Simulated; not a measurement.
## MgZnO₂: stable or not

The structure comes from a generated guess, relaxed at this level; another structure or a mixture of phases may lie lower.

Theory: DFT PBE, scalar-relativistic, plane waves, PAW. The final run on the 4-atom cell used 420 eV, a Γ-centred 10×10×6 mesh, 0.02 eV smearing and no spin polarisation.

```cif
data_structure
_symmetry_space_group_name_H-M 'P4/mmm'
_symmetry_Int_Tables_number 123
_cell_length_a 3.0397
_cell_length_b 3.0397
_cell_length_c 4.2877
_cell_angle_alpha 90.000
_cell_angle_beta 90.000
_cell_angle_gamma 90.000
_cell_volume 39.62
loop_
_atom_site_label
_atom_site_type_symbol
_atom_site_symmetry_multiplicity
_atom_site_Wyckoff_symbol
_atom_site_fract_x
_atom_site_fract_y
_atom_site_fract_z
_atom_site_occupancy
Mg1 Mg 1 d 0.50000 0.50000 0.50000 1
Zn1 Zn 1 a 0.00000 0.00000 0.00000 1
O1 O 1 b 0.00000 0.00000 0.50000 1
O2 O 1 c 0.50000 0.50000 0.00000 1
```

Formation energies are uncorrected and refer to the elements' standard structures at the same level (O₂ as a molecule).

Question: These tests were run: energy against the elements; phonons on a 2×2×2 q mesh; elastic tensor. What do they show?

Answer:

```csv
test,result
energy against the elements,−1.984 eV/atom
phonons on a 2×2×2 q mesh,no imaginary mode on the mesh
elastic tensor,least eigenvalue 60 GPa
```

It fails none of these tests. Other phases of the system weren't compared here, so this isn't yet thermodynamic stability.

The run for the phonons used a 10×10×6 k mesh. The run for the elastic tensor used a 10×10×6 k mesh.

Wall time of the runs, where recorded: PBE single point (4 atoms), 1.1 s; PBE cell relaxation (4 atoms), 7 s; PBE elastic-constant run (4 atoms), 37 s; PBE phonon run, 7.6 min. They ran on one thread of Intel Xeon Platinum 8488C (Sapphire Rapids). The times give a sense of scale, and aren't a controlled comparison. The hosts were shared with other jobs. The program was a development build.
